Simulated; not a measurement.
**Structures of AlCu₂: which is lowest?**

Plane-wave DFT with scalar-relativistic PAW potentials, cutoff 500 eV, Γ-centred meshes chosen by cell and gap, Gaussian smearing with energies taken to zero width. Every cell was relaxed (cell and atoms) in a run of its own, within the symmetry of its start. Functional: r2SCAN.

Relaxed structures (starts from databases or built by putting these elements on another compound's sites):
A. Fm-3m, 3 atoms in the computed cell, a = 5.629 Å; sites (symmetry × multiplicity) Al m-3m × 4, Cu -43m × 8; start: built
B. P6/mmm, 3 atoms in the computed cell, a = 4.117 Å, c = 2.569 Å; sites (symmetry × multiplicity) Al 6/mmm × 1, Cu -6m2 × 2; start: built

Problem. Rank them by energy. Could pressure change the order?

Solution.
| structure | group | E − E(lowest) (meV/atom) | V (Å³/atom) | gap on mesh (eV) |
| --- | --- | --- | --- | --- |
| B | P6/mmm | 0.0 | 12.57 | 0.00 |
| A | Fm-3m | 338 | 14.86 | 0.00 |

B is lowest, 338 meV/atom under A. The lowest is also the densest of these, so pressure wouldn't bring one of the others in at first order. Other structures may lie lower than all of these, and vibrations aren't counted.

Of two timed runs behind this (r2SCAN cell relaxation; inputs of 3 atoms), the shorter took 32 s of wall time and the longer 6.3 min, on one thread (processor not recorded). The program was a development build.
